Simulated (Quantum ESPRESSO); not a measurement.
# NbW (Fm-3m) in Quantum ESPRESSO: convergence with wavefunction cutoff

Aim: find how far wavefunction cutoff must go before the results for NbW settle, at PBE. This setting moves, with any that are tied to it; all else stays.

Program: Quantum ESPRESSO 7.5. These are calculated values, not measurements. Logs are shortened: lines on timing, memory, paths and dates and some standing lists are left out, and cuts for length are marked.

### 1 Starting point

It takes space group Fm-3m (No. 225, cubic). The conventional cell has a = 5.347 Å, b = 5.347 Å, c = 5.347 Å, α = 90.00°, β = 90.00°, γ = 90.00°. Around Nb (site symmetry m-3m) lie 6 W at 2.67 Å. W (site symmetry m-3m) has 6 Nb at 2.67 Å as nearest neighbours.

The cell was built by a generator and needn't be a form met in nature.

### 2 With wavefunction cutoff 28 Ry

The input, pw.in:

```
&CONTROL
  calculation = 'scf'
  prefix = 'pwscf'
  outdir = './tmp'
  pseudo_dir = './pseudo'
  tprnfor = .true.
  tstress = .true.
  disk_io = 'nowf'
/
&SYSTEM
  ibrav = 0
  nat = 2
  ntyp = 2
  ecutwfc = 28
  nbnd = 21
  occupations = 'smearing'
  smearing = 'mp'
  degauss = 0.00999582
/
&ELECTRONS
  conv_thr = 4d-10
  electron_maxstep = 120
  mixing_beta = 0.5
/
ATOMIC_SPECIES
Nb    92.9064 41_Nb_13_1.5_1.7_pbe_n_v1.0.upf
W    183.8400 74_W_14_2.3_2.5_pbe_n_v1.0.upf
CELL_PARAMETERS angstrom
   0.0000000000    2.6732835600    2.6732835600
   2.6732835600    0.0000000000    2.6732835600
   2.6732835600    2.6732835600    0.0000000000
ATOMIC_POSITIONS crystal
Nb     0.0000000000    0.0000000000    0.0000000000
W      0.5000000000    0.5000000000    0.5000000000
K_POINTS automatic
9 9 9 0 0 0
```

Potentials or basis: SPMS 1.0 PBE.

Command:

```sh
$ OMP_NUM_THREADS=1 pw.x -in pw.in > pw.out
```

Wall time 5.7 s (1 thread of Intel Xeon Platinum 8488C (Sapphire Rapids), shared host); peak memory 0.05 GiB.

What came out:

```
Free energy            : -3762.8920 eV
Pressure               : -24.2 GPa
Band gap on the k mesh : none (metal or under the smearing width)
```

### 3 With wavefunction cutoff 35 Ry

pw.in, as its differences from that of step 2:

```diff
@@ -13,3 +13,3 @@
   ntyp = 2
-  ecutwfc = 28
+  ecutwfc = 35
   nbnd = 21
```

Potentials or basis: SPMS 1.0 PBE.

Command:

```sh
$ OMP_NUM_THREADS=1 pw.x -in pw.in > pw.out
```

Run time: 10 s. Hardware: 1 thread of Intel Xeon Platinum 8488C (Sapphire Rapids), shared host; peak memory 0.05 GiB.

What came out:

| Property | Result |
| --- | --- |
| Free energy | -3764.2589 eV |
| Pressure | -9.0 GPa |
| Band gap on the k mesh | none (metal or under the smearing width) |

### 4 With wavefunction cutoff 42 Ry

pw.in, as its differences from that of step 3:

```diff
@@ -13,3 +13,3 @@
   ntyp = 2
-  ecutwfc = 35
+  ecutwfc = 42
   nbnd = 21
```

Command:

```sh
$ OMP_NUM_THREADS=1 pw.x -in pw.in > pw.out
```

Run time: 12 s. Hardware: 1 thread of Intel Xeon Platinum 8488C (Sapphire Rapids), shared host; peak memory 0.05 GiB.

Results:

| Property | Result |
| --- | --- |
| Free energy | -3764.6746 eV |
| Pressure | -2.1 GPa |
| Band gap on the k mesh | none (metal or under the smearing width) |

### 5 With wavefunction cutoff 49 Ry

pw.in, as its differences from that of step 4:

```diff
@@ -13,3 +13,3 @@
   ntyp = 2
-  ecutwfc = 42
+  ecutwfc = 49
   nbnd = 21
```

Command:

```sh
$ OMP_NUM_THREADS=1 pw.x -in pw.in > pw.out
```

It took 12 s on 1 thread of Intel Xeon Platinum 8488C (Sapphire Rapids), shared host; peak memory 0.06 GiB.

Results:

| Property | Result |
| --- | --- |
| Free energy | -3764.7741 eV |
| Pressure | 0.4 GPa |
| Band gap on the k mesh | none (metal or under the smearing width) |

### 6 With wavefunction cutoff 56 Ry

pw.in, as its differences from that of step 5:

```diff
@@ -13,3 +13,3 @@
   ntyp = 2
-  ecutwfc = 49
+  ecutwfc = 56
   nbnd = 21
```

Potentials or basis: SPMS 1.0 PBE.

Command:

```sh
$ OMP_NUM_THREADS=1 pw.x -in pw.in > pw.out
```

Run time: 19 s. Hardware: 1 thread of Intel Xeon Platinum 8488C (Sapphire Rapids), shared host; peak memory 0.07 GiB.

Results (log left out):

```
Free energy            : -3764.7910 eV
Pressure               : 1.0 GPa
Band gap on the k mesh : none (metal or under the smearing width)
```

### 7 With wavefunction cutoff 63 Ry

pw.in, as its differences from that of step 6:

```diff
@@ -13,3 +13,3 @@
   ntyp = 2
-  ecutwfc = 56
+  ecutwfc = 63
   nbnd = 21
```

Command:

```sh
$ OMP_NUM_THREADS=1 pw.x -in pw.in > pw.out
```

Wall time 24 s (1 thread of Intel Xeon Platinum 8488C (Sapphire Rapids), shared host); peak memory 0.08 GiB.

The run converged. Its results:

- Free energy: -3764.7926 eV
- Pressure: 1.1 GPa
- Band gap on the k mesh: none (metal or under the smearing width)

### 8 With wavefunction cutoff 70 Ry

pw.in, as its differences from that of step 7:

```diff
@@ -13,3 +13,3 @@
   ntyp = 2
-  ecutwfc = 63
+  ecutwfc = 70
   nbnd = 21
```

Command:

```sh
$ OMP_NUM_THREADS=1 pw.x -in pw.in > pw.out
```

It took 23 s on 1 thread of Intel Xeon Platinum 8488C (Sapphire Rapids), shared host; peak memory 0.09 GiB.

The run converged. Its results:

* Free energy: -3764.7928 eV
* Pressure: 1.1 GPa
* Band gap on the k mesh: none (metal or under the smearing width)

### 9 With wavefunction cutoff 84 Ry

pw.in, as its differences from that of step 8:

```diff
@@ -13,3 +13,3 @@
   ntyp = 2
-  ecutwfc = 70
+  ecutwfc = 84
   nbnd = 21
```

Potentials or basis: SPMS 1.0 PBE.

Command:

```sh
$ OMP_NUM_THREADS=1 pw.x -in pw.in > pw.out
```

It took 29 s on 1 thread of Intel Xeon Platinum 8488C (Sapphire Rapids), shared host; peak memory 0.12 GiB.

Results (log left out):

| Item | Value |
| --- | --- |
| Free energy | -3764.7930 eV |
| Pressure | 1.1 GPa |
| Band gap on the k mesh | none (metal or under the smearing width) |

### 10 With wavefunction cutoff 105 Ry

pw.in, as its differences from that of step 9:

```diff
@@ -13,3 +13,3 @@
   ntyp = 2
-  ecutwfc = 84
+  ecutwfc = 105
   nbnd = 21
```

Potentials or basis: SPMS 1.0 PBE.

Command:

```sh
$ OMP_NUM_THREADS=1 pw.x -in pw.in > pw.out
```

pw.out:

```text
This program is part of the open-source Quantum ESPRESSO suite
     for quantum simulation of materials; please cite
[... 9 lines left out ...]
     --------------------
     sticks:   dense  smooth     PW     G-vecs:    dense   smooth      PW
     Sum        1483    1483    433                37461    37461    5961

     Using Slab Decomposition

     bravais-lattice index     =            0
     lattice parameter (alat)  =       7.1443  a.u.
     unit-cell volume          =     257.8468 (a.u.)^3
     number of atoms/cell      =            2
     number of atomic types    =            2
     number of electrons       =        27.00
     number of Kohn-Sham states=           21
     kinetic-energy cutoff     =     105.0000  Ry
     charge density cutoff     =     420.0000  Ry
     scf convergence threshold =      4.0E-10
     mixing beta               =       0.5000
     number of iterations used =            8  plain     mixing
     Exchange-correlation= PBE
                           (   1   4   3   4   0   0   0)

     celldm(1)=   7.144287  celldm(2)=   0.000000  celldm(3)=   0.000000
     celldm(4)=   0.000000  celldm(5)=   0.000000  celldm(6)=   0.000000

     crystal axes: (cart. coord. in units of alat)
               a(1) = (   0.000000   0.707107   0.707107 )
               a(2) = (   0.707107   0.000000   0.707107 )
               a(3) = (   0.707107   0.707107   0.000000 )

     reciprocal axes: (cart. coord. in units 2 pi/alat)
               b(1) = ( -0.707107  0.707107  0.707107 )
               b(2) = (  0.707107 -0.707107  0.707107 )
               b(3) = (  0.707107  0.707107 -0.707107 )

     PseudoPot. # 1 for Nb read from file:
     41_Nb_13_1.5_1.7_pbe_n_v1.0.upf
     Pseudo is Norm-conserving + core correction, Zval = 13.0
     Generated using ONCVPSP code by D. R. Hamann
     Using radial grid of 1680 points,  6 beta functions with:
                l(1) =   0
                l(2) =   0
                l(3) =   1
                l(4) =   1
                l(5) =   2
                l(6) =   2

     PseudoPot. # 2 for W  read from file:
     74_W_14_2.3_2.5_pbe_n_v1.0.upf
     Pseudo is Norm-conserving + core correction, Zval = 14.0
     Generated using ONCVPSP code by D. R. Hamann
     Using radial grid of 1408 points,  8 beta functions with:
                l(1) =   0
                l(2) =   0
                l(3) =   1
                l(4) =   1
                l(5) =   2
                l(6) =   2
                l(7) =   3
                l(8) =   3

     atomic species   valence    mass     pseudopotential
     Nb               13.00    92.90640     Nb( 1.00)
     W                14.00   183.84000     W ( 1.00)

     48 Sym. Ops., with inversion, found

   Cartesian axes

     site n.     atom                  positions (alat units)
         1        Nb     tau(   1) = (   0.0000000   0.0000000   0.0000000  )
         2        W      tau(   2) = (   0.7071068   0.7071068   0.7071068  )

     number of k points=    35  Methfessel-Paxton smearing, width (Ry)=  0.0100
                       cart. coord. in units 2pi/alat
        k(    1) = (   0.0000000   0.0000000   0.0000000), wk =   0.0027435
        k(    2) = (   0.0785674   0.0785674  -0.0785674), wk =   0.0219479
        k(    3) = (   0.1571348   0.1571348  -0.1571348), wk =   0.0219479
        k(    4) = (   0.2357023   0.2357023  -0.2357023), wk =   0.0219479
        k(    5) = (   0.3142697   0.3142697  -0.3142697), wk =   0.0219479
        k(    6) = (   0.1571348   0.0000000  -0.0000000), wk =   0.0164609
[... 27 lines left out ...]
        k(   34) = (  -0.0000000  -0.4714045   0.6285394), wk =   0.0658436
        k(   35) = (  -0.0785674  -0.3928371   0.7071068), wk =   0.0658436

     Dense  grid:    37461 G-vectors     FFT dimensions: (  48,  48,  48)

     Initial potential from superposition of free atoms

     starting charge      26.9972, renormalised to      27.0000
     Starting wfcs are   20 randomized atomic wfcs +    1 random wfcs

     Self-consistent Calculation

     iteration #  1     ecut=   105.00 Ry     beta= 0.50
     Davidson diagonalization with overlap
     ethr =  1.00E-02,  avg # of iterations =  3.9

     total energy              =    -276.58585222 Ry
     estimated scf accuracy    <       0.29446478 Ry

     iteration #  2     ecut=   105.00 Ry     beta= 0.50
     Davidson diagonalization with overlap
     ethr =  1.09E-03,  avg # of iterations =  2.3

     total energy              =    -276.59185287 Ry
     estimated scf accuracy    <       0.76578320 Ry

     iteration #  3     ecut=   105.00 Ry     beta= 0.50
     Davidson diagonalization with overlap
     ethr =  1.09E-03,  avg # of iterations =  2.0
[... 29 lines left out ...]
     total energy              =    -276.70718914 Ry
     estimated scf accuracy    <       0.00000012 Ry

     iteration #  8     ecut=   105.00 Ry     beta= 0.50
     Davidson diagonalization with overlap
     ethr =  4.54E-10,  avg # of iterations =  2.3

     total energy              =    -276.70718912 Ry
     estimated scf accuracy    <       0.00000009 Ry

     iteration #  9     ecut=   105.00 Ry     beta= 0.50
     Davidson diagonalization with overlap
     ethr =  3.15E-10,  avg # of iterations =  2.0

     End of self-consistent calculation

          k = 0.0000 0.0000 0.0000 (  4645 PWs)   bands (ev):

   -56.4010 -37.2484 -20.6497 -20.6497 -20.6497 -13.3063 -13.3063 -13.3063
    10.2917  13.7921  13.7921  14.1753  14.1753  14.1753  22.2742  22.2742
    22.2742  24.7659  24.9220  24.9220  29.1506

          k = 0.0786 0.0786-0.0786 (  4699 PWs)   bands (ev):

   -56.4008 -37.2482 -20.6515 -20.6488 -20.6488 -13.3272 -13.3164 -13.3164
    10.5785  13.9829  13.9829  14.1644  14.3630  14.3630  21.8931  22.0076
    22.0076  23.9495  23.9495  25.2642  27.9246

          k = 0.1571 0.1571-0.1571 (  4705 PWs)   bands (ev):

   -56.4001 -37.2479 -20.6560 -20.6464 -20.6464 -13.3795 -13.3417 -13.3417
    11.3942  14.1819  14.5425  14.5425  14.9107  14.9107  20.9361  21.2337
    21.2337  22.1584  22.1584  25.3315  26.7344

          k = 0.2357 0.2357-0.2357 (  4693 PWs)   bands (ev):
[... 155 lines left out ...]
          k =-0.1571-0.4714 0.6285 (  4669 PWs)   bands (ev):

   -56.3983 -37.2429 -20.7030 -20.6915 -20.6556 -13.4047 -13.3667 -13.3370
    13.4959  13.7813  15.2967  15.6677  16.2174  17.9509  18.4815  18.8310
    20.1197  20.6015  21.4386  22.8155  26.6967

          k =-0.0786-0.3928 0.5500 (  4681 PWs)   bands (ev):

   -56.3982 -37.2430 -20.7085 -20.6883 -20.6488 -13.4227 -13.3639 -13.3453
    13.8510  14.4574  14.8673  15.3735  16.8544  17.7659  18.0153  18.9605
    20.3829  20.4328  20.8863  21.9820  26.8556

          k = 0.0000-0.3143 0.4714 (  4680 PWs)   bands (ev):

   -56.3984 -37.2441 -20.6993 -20.6764 -20.6459 -13.4342 -13.3824 -13.3306
    13.5058  14.0868  15.0991  16.1814  16.9035  16.9174  17.8332  19.0959
    19.7061  20.0836  20.9846  23.8258  26.8334

          k =-0.0786-0.5500 0.7071 (  4683 PWs)   bands (ev):

   -56.3981 -37.2411 -20.7288 -20.6938 -20.6707 -13.3646 -13.3509 -13.3250
    12.9405  13.7171  15.0693  15.4704  16.2420  18.6201  19.1747  19.2437
    19.7661  21.2277  22.1286  22.7946  25.6902

          k =-0.0000-0.4714 0.6285 (  4679 PWs)   bands (ev):

   -56.3981 -37.2415 -20.7273 -20.6967 -20.6581 -13.3934 -13.3425 -13.3387
    13.3694  14.2473  15.1213  15.3019  15.8479  18.3724  19.4155  19.4232
    20.0797  20.9051  21.3584  21.6927  26.2201

          k =-0.0786-0.3928 0.7071 (  4667 PWs)   bands (ev):

   -56.3981 -37.2420 -20.7137 -20.7094 -20.6479 -13.4136 -13.3476 -13.3339
    13.9015  14.1443  14.7141  15.1144  16.7843  18.0670  18.5374  19.2715
    20.3349  20.8375  21.0714  21.9835  26.3001

     the Fermi energy is    17.2700 ev

!    total energy              =    -276.70718914 Ry
     estimated scf accuracy    <          3.0E-10 Ry
     smearing contrib. (-TS)   =      -0.00006676 Ry
     internal energy E=F+TS    =    -276.70712238 Ry

     The total energy is F=E-TS. E is the sum of the following terms:
     one-electron contribution =     -52.55970309 Ry
     hartree contribution      =      39.30352676 Ry
     xc contribution           =     -58.55881148 Ry
     ewald contribution        =    -204.89213458 Ry

     convergence has been achieved in   9 iterations

     Forces acting on atoms (cartesian axes, Ry/au):

     atom    1 type  1   force =    -0.00000000   -0.00000000    0.00000000
     atom    2 type  2   force =     0.00000000    0.00000000   -0.00000000

     Total force =     0.000000     Total SCF correction =     0.000000

     Computing stress (Cartesian axis) and pressure

          total   stress  (Ry/bohr**3)                   (kbar)     P=       11.29
   0.00007672   0.00000000   0.00000000           11.29        0.00        0.00
   0.00000000   0.00007672   0.00000000            0.00       11.29        0.00
   0.00000000   0.00000000   0.00007672            0.00        0.00       11.29

=------------------------------------------------------------------------------=
   JOB DONE.
=------------------------------------------------------------------------------=
```

Wall time 38 s (1 thread of Intel Xeon Platinum 8488C (Sapphire Rapids), shared host); peak memory 0.14 GiB.

What came out:

```yaml
Free_energy: -3764.7931 eV
Pressure: 1.1 GPa
Band_gap_on_the_k_mesh: none (metal or under the smearing width)
```

### 11 The series at a glance

| wavefunction cutoff | energy less the tightest run, at zero smearing (meV/atom) | pressure (GPa) | SCF cycles | CPU time (s) | peak memory (GiB) |
| --- | --- | --- | --- | --- | --- |
| 28 Ry | 950.51 | -24.16 | 10 | 5.7 | 0.05 |
| 35 Ry | 267.09 | -9.02 | 10 | 10 | 0.05 |
| 42 Ry | 59.24 | -2.14 | 10 | 12 | 0.05 |
| 49 Ry | 9.51 | 0.37 | 10 | 12 | 0.06 |
| 56 Ry | 1.03 | 1.02 | 11 | 19 | 0.07 |
| 63 Ry | 0.24 | 1.12 | 11 | 24 | 0.08 |
| 70 Ry | 0.17 | 1.12 | 10 | 23 | 0.09 |
| 84 Ry | 0.04 | 1.13 | 9 | 29 | 0.12 |
| 105 Ry | 0.00 | 1.13 | 9 | 38 | 0.14 |

Against the tightest run, the energy stays within 1 meV/atom from 63 Ry on; the pressure stays within 0.1 GPa from 63 Ry on. The tightest run that finished is the yardstick and may itself not be fully converged.
